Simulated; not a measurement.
## HfO2: the change of energy above lowest point and pressure with volume per atom

Results calculated with a development build, not measured. Equation of state of a cubic crystal from periodic Kohn-Sham density functional theory without spin; pressure of the converged LAPW basis.

Cell of the first row (space group Fm-3m, No. 225):
```
HfO2
1.0
      0.0000     2.4791     2.4791
      2.4791     0.0000     2.4791
      2.4791     2.4791     0.0000
Hf O
1 2
Direct
  0.00000 0.00000 0.00000
  0.25000 0.25000 0.25000
  0.75000 0.75000 0.75000
```

Settings of every row: formula HfO2; structure type fluorite; functional r2SCAN; spin treatment none; k mesh 12x12x12; occupation method fermi-dirac; occupation width 0.1 eV; datasets all-electron LAPW; dirac inner shells no; nucleus point.

Limits: a cubic model structure, not a phase known at ambient conditions; no spin-orbit coupling, which can matter with elements this heavy.

```csv
row,volume per atom (Å³),energy above lowest point (meV/atom),pressure (GPa)
1,10.157,?,?
2,10.489,6.99,7.933
3,10.82,0,-0.932
4,11.151,9.95,-8.493
5,11.482,34.36,-14.943
```

Question: what energy above lowest point and pressure should row 1 give?

Worked fit of energy above lowest point. Take u = (V_r/V)^(2/3) − 1 with V_r = 10.986 Å³ an atom, which is twice the finite (Eulerian) strain; such expansions in the strain, on which the Birch-Murnaghan equation of state is built, carry the rest volume and the bulk modulus. The shown rows have u = 0.03134, 0.0102, -0.00989, -0.02901. Least squares give energy above lowest point = 3.035 − 500.22 × u + 19983.5 × u² meV/atom; a straight line predicts inner rows, each left out in turn, worse (root mean square 12 against 0.028 meV/atom). The rows lie off it by 0.00, -0.01, 0.01, 0.00. Its lowest point lies at u = 0.0125, or V = 10.78 Å³ an atom, and the curvature there gives the bulk modulus at fixed shape and fractions, B = (4/9)(1 + u)² E″(u)/V = 271 GPa. The withheld row has u = 0.0537, so the fit gives 3.035 − 500.22 × (0.0537) + 19983.5 × (0.0537)² = 33.80 meV/atom.

The calculation gave 33.85 meV/atom. The fit lies 0.05 meV/atom (0.15 % of the column's range) below it; its largest miss of a shown row is 0.01 meV/atom. This row lies beyond the range of the fit.

Worked fit of pressure. Take u = (V_r/V)^(2/3) − 1 with V_r = 10.986 Å³ an atom, which is twice the finite (Eulerian) strain; such expansions in the strain, on which the Birch-Murnaghan equation of state is built, carry the rest volume and the bulk modulus. The shown rows have u = 0.03134, 0.0102, -0.00989, -0.02901. Least squares give pressure = −4.874 + 376.614 × u + 1020.28 × u² GPa; a straight line predicts inner rows, each left out in turn, worse (root mean square 0.59 against 0.013 GPa). The rows lie off it by 0.002, -0.006, 0.006, -0.002 (root mean square 0.0045 GPa). The pressure vanishes at u = 0.0125, or V = 10.78 Å³ an atom, and there the bulk modulus at fixed shape and fractions is B = −V dP/dV = (2/3)(1 + u) dP/du = 271 GPa. The withheld row has u = 0.0537, so the fit gives −4.874 + 376.614 × (0.0537) + 1020.28 × (0.0537)² = 18.292 GPa.

The calculation gave 18.333 GPa. The fit lies 0.041 GPa (0.12 % of the column's range) below it; its largest miss of a shown row is 0.006 GPa. This row lies beyond the range of the fit.
